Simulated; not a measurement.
Computed with DFT PBE, scalar-relativistic, plane waves, PAW. All cells share a 420 eV cutoff and Γ-centred k meshes spaced about 0.3 Å⁻¹ or finer (0.25 for metals, 2π included). No spin polarisation.

Relaxed structures of Te2Mo2Pt, with energies over the first row. Coordination counts Te atoms around Mo and Pt (those within 1.25 times the shortest such distance or 1.15 times the sum of covalent radii, 1.27 where that leaves under three; a plus sign parts nearer from farther groups; the shortest distance is added where it exceeds 1.18 times the sum of covalent radii).

```json
{"#": "1", "form": "P-3m1", "sites": "Te 2d; Mo 2d; Pt 1a", "V (Å³/atom)": "26.4", "coordination": "Mo 4, Pt 6 from 3.3 Å", "ΔE (meV/atom)": "0"}
{"#": "2", "form": "P4/mbm", "sites": "Te 4h; Mo 4g; Pt 2a", "V (Å³/atom)": "19.5", "coordination": "Mo 6, Pt 8 from 3.3 Å", "ΔE (meV/atom)": "187"}
```

A further structure, relaxed alike:

```
Te Mo Pt
1.0
     3.21257    0.00000    0.00000
    -1.60629    2.78217    0.00000
     0.00000    0.00000   12.46720
Te Mo Pt
2 2 1
Direct
  0.66667 0.33333 0.32549
  0.33333 0.66667 0.67451
  0.33333 0.66667 0.16819
  0.66667 0.33333 0.83181
  0.00000 0.00000 0.00000
```

Question: Where does it fall in the ranking, and at what energy?

Answer: It falls between rows 1 and 2, 107 meV/atom above row 1, with space group P-3m1 (No. 164) and 22.3 Å³/atom. Counting Te atoms around Mo and Pt, this cell has Mo 3, Pt 6+6 from 4.5 Å and row 1 has Mo 4, Pt 6 from 3.3 Å. Te is surrounded by 3 Mo at 2.70 Å and 6 Te at 3.21 Å; Mo is surrounded by 3 Te at 2.70 Å, 3 Pt at 2.80 Å and 6 Mo at 3.21 Å; around Pt lie 6 Mo at 2.80 Å and 6 Pt at 3.21 Å.

Even the lowest cell shown lies +0.11 eV/atom against the elements' standard structures at this level. No dispersion correction is applied, so the spacing and binding between layers, chains or molecules are poorly described (P-3m1 at 26.4 Å³/atom, P-3m1 at 22.3 Å³/atom), and this can change margins and order among such cells. Spin–orbit coupling, which can matter for Pt and Te, is left out. Trial moments fell under 0.15 μB along the way in P-3m1 and P4/mbm; another start might hold them. With atoms moved at random, row 1 (by 247 meV/atom) fell into a lower structure. Row 2 and the further cell had no clear such test and can be saddle points. Some candidate types were left out of the draw beforehand, so a known form may be missing.

Wall time of the runs, where recorded: PBE single point (3 runs, 5 to 10 atoms), 6.8 to 35 s each on one thread; PBE cell relaxation (3 runs, 5 to 10 atoms), 60 s to 2.7 min each on one thread; PBE phonon run, 4.5 min on 3 threads. They ran on Intel Xeon 6975P-C (Granite Rapids). Launch command of the longest: `dft run input.yaml --threads 3 --pin off --max-ram 7680MiB --backend cpu --events-out ev --progress --plain --runs-dir out`. This isn't a like-for-like benchmark. The hosts were shared, so the times are rough. The program was a development build.
